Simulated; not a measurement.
The calculation used DFT PBE, scalar-relativistic, plane waves, PAW. Settings: cutoff 420 eV, Γ-centred meshes spaced at most about 0.3 Å⁻¹, and about 0.25 Å⁻¹ or finer for metals (2π included), Gaussian smearing. Spin is collinear in cells that carry moments; the others ran without spin or lost their moments.

Each guess is relaxed in cell and atoms at zero pressure, on a coarse mesh first where it starts far from rest and then on a converged one. The steps can't lower the symmetry of the start, but it can rise. Energies are static (0 K, no zero-point motion).

Two unrelaxed guesses for VSeS4:

A. (collinear spin from parallel moments)

```
CELL_PARAMETERS angstrom
0.00000 4.05395 4.05395
4.05395 0.00000 4.05395
4.05395 4.05395 0.00000
ATOMIC_POSITIONS crystal
V 0.00000 0.00000 0.00000
Se 0.25000 0.25000 0.25000
S 0.12390 0.62537 0.62537
S 0.62537 0.62537 0.62537
S 0.62537 0.62537 0.12390
S 0.62537 0.12390 0.62537
```

B. (collinear spin from parallel moments)

```
CELL_PARAMETERS angstrom
5.89468 0.00000 0.00000
-2.94734 5.10494 0.00000
0.00000 0.00000 4.59049
ATOMIC_POSITIONS crystal
V 0.00000 0.00000 0.00000
Se 0.66667 0.33333 0.00000
S 0.33333 0.66667 0.00000
S 0.66531 0.83266 0.50000
S 0.16734 0.83266 0.50000
S 0.16734 0.33469 0.50000
```

Task: Which guess leads to the lower structure, and by how much?

Result: B ends lower, by 0.47 eV/atom. A: F-43m at 22.2 Å³/atom → F-43m at 17.1 Å³/atom; B: P-6m2 at 23.0 Å³/atom → P-6m2 at 16.6 Å³/atom. Counting S or Se atoms around V (for each partner element, those within 1.25 times its shortest distance or 1.15 times the sum of covalent radii, where it is the nearest in units of that sum or under 1.3), the end of A has V 16 and the end of B has V 12. The end of B holds S–S units of three or more atoms (shortest 2.31 Å); in the end of A the shortest S–S distance is 2.57 Å, near bonding range too. End of A. Conventional cell: a = 7.431 Å. V has 12 S at 3.08 Å and 4 Se at 3.22 Å; around S lie 6 S at 2.57–2.68 Å, 3 V at 3.08 Å and 3 Se at 3.09 Å; around Se lie 12 S at 3.09 Å and 4 V at 3.22 Å. End of B. Conventional cell: a = 4.886 Å, c = 4.806 Å. V has 9 S at 2.75–2.82 Å and 3 Se at 2.82 Å; Se is surrounded by 3 S at 2.82 Å and 3 V at 2.82 Å; S on a site of symmetry -6m2 is surrounded by 3 Se at 2.82 Å, 3 V at 2.82 Å and 6 S at 2.83 Å; 1 more site not described.

Ends held by symmetry can be saddle points. Neither end is the lowest form computed: that has space group P4/mmm (No. 123) and lies 250 meV/atom below the better end. Even the lowest of the cells shown lies +0.48 eV/atom against the elements. In P-6m2 an odd number of electrons in the primitive cell allows no gap without spin; a larger cell or a magnetic state could open one. No Hubbard U is applied to the 3d shell of V. The magnetic state reached may not be the lowest. Some candidate types were left out of the draw beforehand, so a known form may be missing.
